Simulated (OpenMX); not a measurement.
Runs of OpenMX 3.8.5 on BPt. It takes space group I4/mmm (No. 139, tetragonal). Conventional cell: a = 3.352 Å, b = 3.352 Å, c = 4.503 Å, α = 90.00°, β = 90.00°, γ = 90.00°. B (site symmetry 4/mmm) is surrounded by 6 Pt at 2.25 to 2.37 Å. Pt (site symmetry 4/mmm) is surrounded by 6 B at 2.25 to 2.37 Å. The cell was built by a generator and needn't be a form met in nature.

```csv
potentials or basis,cell,pressure (GPa)
"OpenMX 2013 PBE set, B7.0-s2p2d1, Pt7.0-s3p2d2f1, grid cutoff 400 Ry","I4/mmm, 12.65 Å³/atom",-14.2
"OpenMX 2013 PBE set, B7.0-s2p2d1, Pt7.0-s3p2d2f1, grid cutoff 400 Ry","I4/mmm, 12.16 Å³/atom",-7.9
"OpenMX 2013 PBE set, B7.0-s2p2d1, Pt7.0-s3p2d2f1, grid cutoff 400 Ry","I4/mmm, 11.69 Å³/atom",(b)
"OpenMX 2013 PBE set, B7.0-s2p2d1, Pt7.0-s3p2d2f1, grid cutoff 400 Ry","I4/mmm, 11.23 Å³/atom",(a)
"OpenMX 2013 PBE set, B7.0-s2p2, Pt7.0-s3p2d2, grid cutoff 400 Ry","I4/mmm, 11.69 Å³/atom",4.5
"OpenMX 2013 PBE set, B7.0-s2p2d1, Pt7.0-s3p2d2f1, grid cutoff 400 Ry","I4/mmm, 10.78 Å³/atom",23.8
```

Alike in all rows: task band structure; level PBE; no spin polarisation; k mesh 9 × 9 × 9; smearing fermi-dirac 0.05 eV.

**Question.** Fill in the values left out.

**Answer.** (a) 10.5; (b) 0.1.

Caveats: the basis of atomic orbitals isn't converged, which shifts pressures, moduli and gaps.

Run times: 6 timed runs behind this (PBE band structure; inputs of 2 atoms) took 1.8 to 2.9 min of wall time each (median 2 min), on one thread of Arm Neoverse V2 or Intel Xeon Platinum 8488C (Sapphire Rapids). Launch command: `openmx BPt.dat -nt 1 > BPt.std`. The hosts were shared with other jobs, which can slow a run.
